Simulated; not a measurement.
**Calculated O-17 nuclear quadrupole resonance for SiO₂**

Cell: an entry of the Crystallography Open Database (COD; perhaps a calculated or model structure), its atoms then relaxed with PBE in this cell.

```cif
data_SiO2
_symmetry_space_group_name_H-M 'I2_12_12_1'
_symmetry_Int_Tables_number 24
_cell_length_a 4.1154
_cell_length_b 4.4201
_cell_length_c 15.5724
_cell_angle_alpha 90.000
_cell_angle_beta 90.000
_cell_angle_gamma 90.000
loop_
_atom_site_label
_atom_site_type_symbol
_atom_site_symmetry_multiplicity
_atom_site_Wyckoff_symbol
_atom_site_fract_x
_atom_site_fract_y
_atom_site_fract_z
Si1 Si 4 c 0.0000 0.2500 0.3108
Si3 Si 4 c 0.5000 0.7500 0.0627
O5 O 8 d 0.7397 0.5659 0.1282
O9 O 4 a 0.8224 0.0000 0.2500
O11 O 4 b 0.7500 0.0563 0.5000
```

One atom of each set is listed; the run and its k-mesh use a cell of 12 atoms with edges of 8.35, 8.35, 8.35 Å.

All values are calculated (DFT, r2SCAN, plane waves and PAW (field gradients read without the response of the frozen cores, which leaves them typically 4 to 6 % off), scalar-relativistic, 500 eV cutoff, Γ-centred 7×7×7 k-points, Fermi–Dirac smearing 0.02 eV), not measured.

O-17: I = 5/2, Q = -25.58 mb (year-2017 value). Static lattice, zero field.

Q: At which frequencies do the O-17 NQR lines lie?

A: For I = 5/2 and η = 0 the lines are 3|C_Q|/20 and twice that; η pulls their ratio below 2. At large η the states mix, and weaker lines appear at sums of the main ones; lines under 5 % of the strongest are left out.

```
site  atoms  V_zz (10²¹ V/m²)  C_Q (MHz)     η  line frequencies (MHz)
  O5      4              9.03      -5.59  0.71        1.21, 1.55, 2.76
  O9      2              9.01      -5.57  0.54              1.07, 1.59
 O11      2              9.59      -5.93  0.85        1.42, 1.61, 3.02
```

At O5 and O9 V_zz runs parallel to the line that joins its two neighbours (within 8°) in each case.

The largest force is 0.5 eV/Å, so the atoms aren't at the calculated equilibrium and relaxing them would move these values.

Timing: the run behind this (12 atoms in its input) took 80 s of wall time on one thread of Intel Xeon Platinum 8259CL (Skylake/Cascade Lake), with a peak memory of 0.86 GiB. The command was `dft run input.yaml --threads 1 --pin off --max-ram 3072MiB --backend cpu --events-out ev --progress --plain --runs-dir out`. The host was shared, and the program was a development build.
